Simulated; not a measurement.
## Trial structures of Sc2TaO2: starts and ends

Computed with DFT PBE, scalar-relativistic, plane waves, PAW. All cells share a 420 eV cutoff and Γ-centred k meshes spaced at most about 0.3 Å⁻¹ (about 0.25 or finer for metals, 2π included). Collinear spin in cells that started with moments and kept them past the coarse steps, no spin elsewhere.

Each guess was relaxed in cell and atoms at zero pressure, within the symmetry of its start. Temperature and zero-point effects are left out. Coordination counts O atoms around Sc and Ta (those within 1.25 times the shortest such distance or 1.15 times the sum of covalent radii, 1.27 where that leaves under three; the shortest distance is added where it exceeds 1.18 times the sum of covalent radii).

```
guess      made from  start group  V start (Å³/atom)  end group  V end (Å³/atom)  coordination at the end  gap on mesh (eV)  largest moment (μB)  E over the lowest end (meV/atom)
    1    random cell         P6mm               17.4     P6/mmm             14.2               Sc 2, Ta 6                 0                    -                               606
    2  CaMg2As2 type        P-3m1               15.8          ?                ?                        ?                 ?                    ?                                 ?
    3  PrSi2Rh2 type       I4/mmm               14.1     I4/mmm             17.3               Sc 4, Ta 2                 0                    -                                84
    4  ErGe2Ru2 type       I4/mmm               13.9     I4/mmm             16.9    Sc 4, Ta 8 from 3.9 Å                 0                  0.4                                 0
```

Guess 2 as it starts:

```
Sc Ta O
1.0
     3.81354    0.00000    0.00000
    -1.90677    3.30262    0.00000
     0.00000    0.00000    6.26510
Sc Ta O
2 1 2
Direct
  0.33333 0.66667 0.63420
  0.66667 0.33333 0.36580
  0.00000 0.00000 0.00000
  0.33333 0.66667 0.25070
  0.66667 0.33333 0.74930
```

Q: Fill in the missing row: what does this guess relax into, and where does it rank?

A: It ends in space group P-3m1 (No. 164), with a = 3.234 Å, c = 7.607 Å, 13.8 Å³/atom and no gap, without spin. It lies 104 meV/atom over the lowest end, above guess 3 and below guess 1. Counting O atoms around Sc and Ta, this end has Sc 3, Ta 6 and the lowest (guess 4) has Sc 4, Ta 8 from 3.9 Å.

```
Sc Ta O
1.0
     3.23408    0.00000    0.00000
    -1.61704    2.80079    0.00000
     0.00000    0.00000    7.60673
Sc Ta O
2 1 2
Direct
  0.33333 0.66667 0.67874
  0.66667 0.33333 0.32126
  0.00000 0.00000 0.00000
  0.33333 0.66667 0.16359
  0.66667 0.33333 0.83641
```

Formation energies are uncorrected and refer to the elements' standard structures at the same level (O₂ as a molecule).

Q: Is the lowest end bound against the elements?

A: Yes: its formation energy is −1.66 eV/atom. A negative formation energy is needed for stability but isn't enough: competing phases decide.

These runs have no spin–orbit coupling, which can matter for Ta. In I4/mmm at 17.3 Å³/atom, P-3m1, P6/mmm an odd number of electrons in the primitive cell allows no gap without spin; a larger cell or a magnetic state could open one. A magnetic state wasn't ruled out in cells without spin, among them I4/mmm at 17.3 Å³/atom. Another magnetic order may lie lower. Cells relaxed within their symmetry can be saddle points. A lower structure may well exist outside this small set. Some structure types and database cells were kept out of the candidates from the start, so a known form may be missing.

Run times: 4 of the runs behind this (PBE cell relaxation; inputs of 5 atoms) took 2.5 to 15 min of wall time each, on one thread of Intel Xeon at 2.5 GHz (Skylake/Cascade Lake). Launch command: `dft run input.yaml --threads 1 --pin off --max-ram 2560MiB --backend cpu --events-out ev --progress --plain --runs-dir out`. The hosts were shared, so the times are rough. The program was a development build.
